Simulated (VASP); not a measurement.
# PbTe: infrared activities and static dielectric tensor

PbTe, Fm-3m (no. 225), 2 atoms in the cell. PBEsol, infrared activities and static dielectric tensor; PAW potentials Pb_d, Te (PBE set).

Geometry: relaxed with this functional.

## Input

INCAR:
```
SYSTEM = TePb
PREC = Accurate
ENCUT = 430
EDIFF = 1E-8
ISMEAR = 0
SIGMA = 0.02
LREAL = .FALSE.
LASPH = .TRUE.
ALGO = Normal
NELM = 120
LWAVE = .FALSE.
LCHARG = .FALSE.
GGA = PS
IBRION = 8
NSW = 1
LEPSILON = .TRUE.
KPAR = 2
```

KPOINTS:
```
Automatic mesh
0
Gamma
  14 14 14
  0 0 0
```

POSCAR:
```
TePb
1.0
    0.0000000000      3.2219316428      3.2219316428
    3.2219316428      0.0000000000      3.2219316428
    3.2219316428      3.2219316428      0.0000000000
Pb Te
1 1
Direct
    0.0000000000      0.0000000000      0.0000000000
    0.5000000000      0.5000000000      0.5000000000
```

Commands:
```
cat potpaw_PBE.64/Pb_d/POTCAR potpaw_PBE.64/Te/POTCAR > POTCAR
mpirun -np 2 vasp_std > vasp.out
```

## Result

- Static dielectric constant, mean: 191.43
- Ion-clamped dielectric constant, mean: 30.39
- Lowest optical mode (cm⁻¹, negative if imaginary): 45

Zone-centre modes:

| cm⁻¹ | infrared activity (e²/amu) |
|---|---|
| 44.8 | 0.436 |
| 44.8 | 0.436 |
| 44.8 | 0.436 |

Born effective charges (e):

| atom | xx | yy | zz | largest off-diagonal |
|---|---|---|---|---|
| Pb1 | 5.87 | 5.87 | 5.87 | 0.00 |
| Te2 | -5.87 | -5.87 | -5.87 | 0.00 |

Limits: there is no spin-orbit coupling, which changes the gap and with it the response; the cell was relaxed beforehand at a higher cutoff and on a dense mesh; whether these settings would do for relaxing it wasn't tried.

VASP 6.6.1 took 682 s on 2 cores (Intel Xeon Platinum 8259CL @ 2.50GHz (Skylake/Cascade Lake)), a shared host.
